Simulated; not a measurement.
Crystal: ZnP.

```
Zn P
1.0
     3.41939    0.00000    0.00000
     0.00000    3.41939    0.00000
     0.00000    0.00000    3.41939
Zn P
1 1
Cartesian
  0.0000 0.0000 0.0000
  1.7097 1.7097 1.7097
```

The cell was built by a generator and needn't be a form met in nature.

Base run:

| Property | Result |
| --- | --- |
| Program | unnamed code |
| Functional | BLYP |
| Potentials or basis | built-in PAW |
| Cutoff | 420 eV |
| Density cutoff | 1680 eV |
| k mesh | 8 × 8 × 8 |
| Occupations | fermi-dirac, width 0.05 eV |
| Spin | no spin polarisation |

Its results: band gap on the k mesh none (metal or under the smearing width); pressure -6.6 GPa.

Q: The run is repeated on the same cell with these changes: functional from BLYP to PBEsol. What comes out?

A: Band gap on the k mesh none (metal or under the smearing width); pressure -14.8 GPa.

PBEsol binds more tightly than BLYP, so the same cell stands under less pressure.

Caveats: the PAW data sets come from PBE, with cores solved anew for the run's functional, which leaves a small shift of forces and pressure; the potentials were made for another functional, which shifts forces and pressure (some runs).

Not every run made on this cell is shown here.

Wall times with 2 atoms in the input: PBEsol band structure, 1.3 s; BLYP band structure, 1.4 s. They ran on 2 threads of Arm Neoverse V2. The times give a sense of scale, and aren't a controlled comparison. The hosts were shared with other jobs. The program was a development build.
